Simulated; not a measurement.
Level of theory: DFT PBE, scalar-relativistic, plane waves, PAW. Settings: cutoff 420 eV, Γ-centred meshes spaced at most about 0.3 Å⁻¹ (2π included), Gaussian smearing. No spin polarisation.

All energies are static (0 K, no zero-point motion).

Compare these two cells of Al3B2P5, each relaxed at this level.

1. Space group I-4m2 (No. 119), tetragonal, a = 3.572 Å, c = 26.620 Å. Al on a site of symmetry 2mm is surrounded by 4 P at 2.32–2.34 Å; around Al on a site of symmetry -4m2 lie 4 P at 2.34 Å; B has 4 P at 2.09 Å; P on a site of symmetry 2mm has 2 B at 2.09 Å and 2 Al at 2.34 Å; around P on a second site of symmetry 2mm lie 2 B at 2.09 Å and 2 Al at 2.34 Å; 1 more site not described.

2. Space group Imm2 (No. 44), orthorhombic, a = 3.580 Å, b = 18.479 Å, c = 5.095 Å. Around Al on a site of symmetry m lie 4 P at 2.32–2.38 Å; Al on a site of symmetry mm2 is surrounded by 4 P at 2.31–2.40 Å; B has 4 P at 2.00–2.12 Å; P on a site of symmetry mm2 has 4 Al at 2.31–2.34 Å; P on a site of symmetry m is surrounded by 1 B at 2.00 Å and 3 Al at 2.32–2.40 Å; 1 more site not described.

Task: Which is lower in energy, and by how much?

Result: Cell 2 is lower, by 54 meV/atom. Cell 1 has Al and B ordered on zinc blende sites, space group I-4m2 (No. 119), 17.0 Å³/atom and a gap of 0.83 eV on its mesh; cell 2 has Al and B ordered on zinc blende sites, space group Imm2 (No. 44), 16.9 Å³/atom and a gap of 0.58 eV. Both come from invented guesses.

Kohn–Sham gaps at this level usually fall short of measured ones. Cells relaxed within their symmetry can be saddle points.
